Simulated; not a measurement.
**TePt under changes of volume**

One of the cells (22.544 Å³/atom); the others are scaled copies at fixed shape and fractional positions:

```
CELL_PARAMETERS angstrom
3.55919 0.00000 0.00000
0.00000 3.55919 0.00000
0.00000 0.00000 3.55919
ATOMIC_POSITIONS crystal
Pt 0.00000 0.00000 0.00000
Te 0.50000 0.50000 0.50000
```

Measurements of this composition are mostly on another form, of space group No. 166.

| Item | Value |
| --- | --- |
| Program | unnamed code |
| Functional | PBE |
| Potentials or basis | built-in PAW |
| Cutoff | 420 eV (not typed: the program's choice for these potentials) |
| k mesh | 8 × 8 × 8 |
| Occupations | fermi-dirac, width 0.05 eV |
| Spin | no spin polarisation |

```csv
volume (Å³/atom),energy over the lowest point (meV/atom),pressure (GPa)
21.191,0.00,-4.4
21.642,15.32,-6.5
22.093,?,?
22.544,61.20,-9.7
22.994,90.50,-11.1
23.445,123.32,-12.2
23.896,159.16,-13.2
```

**Question.** What does the run at 22.093 Å³/atom give?

**Answer.** Energy over the lowest point 35.96 meV/atom; pressure -8.2 GPa.

Worked out: A Birch-Murnaghan fit of order 3 (a polynomial in V^(-2/3)) to the other rows has no minimum within the range. It gives 35.94 meV/atom at 22.093 Å³/atom, against the run's 35.96, and -dE/dV = -8.2 GPa, against -8.2.

Energies are extrapolated to zero smearing.

Timing: 7 timed runs behind this (PBE single point; inputs of 2 atoms) took 1.1 to 1.7 s of wall time each (median 1.4 s), on one thread of Intel Xeon at 2.3 GHz. Launch command: `dft run input.yaml --threads 1 --pin off --max-ram 3584MiB --backend cpu --events-out ev --progress --plain --runs-dir out`. The hosts were shared, and the program was a development build.
